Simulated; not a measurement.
A series in volume ratio on YTe

Results calculated with an electronic-structure code, not measured. Plane-wave density functional theory, PAW datasets, Gaussian smearing 0.05 eV: equation of state, the given cell scaled in volume with shape and atoms relaxed at each volume.

The cell before it is scaled or strained (space group Fm-3m, No. 225):
```
cell vectors (Å)
   0.0000     3.0839     3.0839
   3.0839     0.0000     3.0839
   3.0839     3.0839     0.0000
atoms (fractions of the cell vectors)
Y   0.50000  0.50000  0.50000
Te  0.00000  0.00000  0.00000
```

Settings of every row: paw set soft_2; functional PBE; spin treatment none; moment partition spheres; spin axis none; wave cutoff 420 eV; k mesh 10x10x10; symmetry use detected.

Atom hubbard u: 0 on all atoms.

Limits: no spin-orbit coupling, which can matter with elements this heavy.

```csv
row,volume ratio,V (Å³/atom),energy above given cell (meV per atom),pressure (GPa)
1,0.945,27.715,18.93,3.964
2,0.96,28.155,?,?
3,0.98,28.741,2.33,1.306
4,1,29.328,0,-0.002
5,1.02,29.914,2.22,-1.177
6,1.04,30.501,8.52,-2.232
7,1.07,31.381,24.71,-3.615
8,1.1,32.261,47.92,-4.788
```

Question: what energy above given cell and pressure should row 2 give?

Worked fit of energy above given cell. Take u = (V_r/V)^(2/3) − 1 with V_r = 29.914 Å³ an atom, which is twice the finite (Eulerian) strain; such expansions in the strain, on which the Birch-Murnaghan equation of state is built, carry the rest volume and the bulk modulus. The shown rows have u = 0.05222, 0.02703, 0.01328, 0, -0.01287, -0.03141, -0.04911. Least squares give energy above given cell = 2.219 − 331.25 × u + 12333.5 × u² + 2641 × u³ meV per atom; a parabola predicts inner rows, each left out in turn, worse (root mean square 0.096 against 0.0016 meV per atom). All shown rows lie on it to the printed digit. Its lowest point lies at u = 0.0134, or V = 29.32 Å³ an atom, and the curvature there gives the bulk modulus with shape and atoms relaxed, B = (4/9)(1 + u)² E″(u)/V = 62 GPa. The withheld row has u = 0.04123, so the fit gives 2.219 − 331.25 × (0.04123) + 12333.5 × (0.04123)² + 2641 × (0.04123)³ = 9.71 meV per atom.

The calculation gave 9.72 meV per atom. The fit lies 0.01 meV per atom (0.021 % of the column's range) below it, one unit of the last digit.

Worked fit of pressure. Take u = (V_r/V)^(2/3) − 1 with V_r = 29.914 Å³ an atom, which is twice the finite (Eulerian) strain; such expansions in the strain, on which the Birch-Murnaghan equation of state is built, carry the rest volume and the bulk modulus. The shown rows have u = 0.05222, 0.02703, 0.01328, 0, -0.01287, -0.03141, -0.04911. Least squares give pressure = −1.1769 + 85.121 × u + 245.24 × u² + 189.4 × u³ GPa; a parabola predicts inner rows, each left out in turn, worse (root mean square 0.0069 against 0.0011 GPa). The rows lie off it by 0.000, -0.001, 0.001, 0.000, 0.000, -0.001, 0.000. The pressure vanishes at u = 0.0133, or V = 29.33 Å³ an atom, and there the bulk modulus with shape and atoms relaxed is B = −V dP/dV = (2/3)(1 + u) dP/du = 62 GPa. The withheld row has u = 0.04123, so the fit gives −1.1769 + 85.121 × (0.04123) + 245.24 × (0.04123)² + 189.4 × (0.04123)³ = 2.763 GPa.

The calculation gave 2.763 GPa. The fit meets it to the printed digit.

Cost: 8 of the runs behind this (PBE single point; inputs of 2 atoms) needed 1 to 7.7 s of wall time each (median 1.1 s), on 2 threads of Arm Neoverse V2. Launch command: `dft run input.yaml --threads 2 --pin off --max-ram 2662MiB --backend cpu --events-out ev --progress --plain --runs-dir out`. The hosts were shared, and the program was a development build.
